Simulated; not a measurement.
**Two states of Ca6SbN2**

```xyz
9
Lattice="9.9591 -0.0847 -0.0222 -0.0423 5.0142 -0.0149 -0.0111 -0.0149 5.0119" Properties=species:S:1:pos:R:3 pbc="T T T"
Sb    7.4673    2.4343    2.4537
N     0.0076    4.9803    0.0062
N     4.9284    4.8955    4.9807
Ca   -0.0071    2.4668    2.5589
Ca    4.9366    2.4351    2.4364
Ca    2.4777    4.9405    2.4704
Ca    7.4827   -0.0423    2.4991
Ca    2.5144    2.5374    0.0137
Ca    7.5149    2.4387   -0.0097
```

Method: PBE; PAW, plane waves to 420 eV, 2×4×4 (shifted by 0.5, 0.5, 0.5 steps) mesh, fermi-dirac occupations (width 0.1 eV), atoms fixed. The cell carries a charge of +2 e on a uniform background.

State A: no moments (no spin polarisation). State B: N2 down, N3 down (collinear spin).

Question: Which state is lower, and how do they differ?

Answer: State B is lower by 4.1 meV an atom at zero smearing; in free energy at this smearing B lies -1.9 meV an atom from A. So small a gap isn't resolved on this mesh where a state is a metal.

```
state  free energy (meV/atom)  largest moment in a small sphere (μB)  net moment (μB/cell)  gap on mesh (eV)  pressure (GPa)  largest force (eV/Å)
    A                     1.9                                   0.00                  0.00             metal             n/a                  4.29
    B                     0.0                                   0.47                  0.87             metal             n/a                  4.30
```

Origin: a cell with a point defect, so it need not be a known compound. Caveats: the k mesh is coarse if the cell is a metal; atoms or cell far from equilibrium; charged cell with a uniform background; many states at the Fermi level without spin polarisation, so a magnetic state may lie lower.

Time and hardware: of two timed runs behind this (inputs of 9 atoms), the shorter took 16 s of wall time and the longer 48 s, on 2 threads (processor not recorded). The program was a development build.
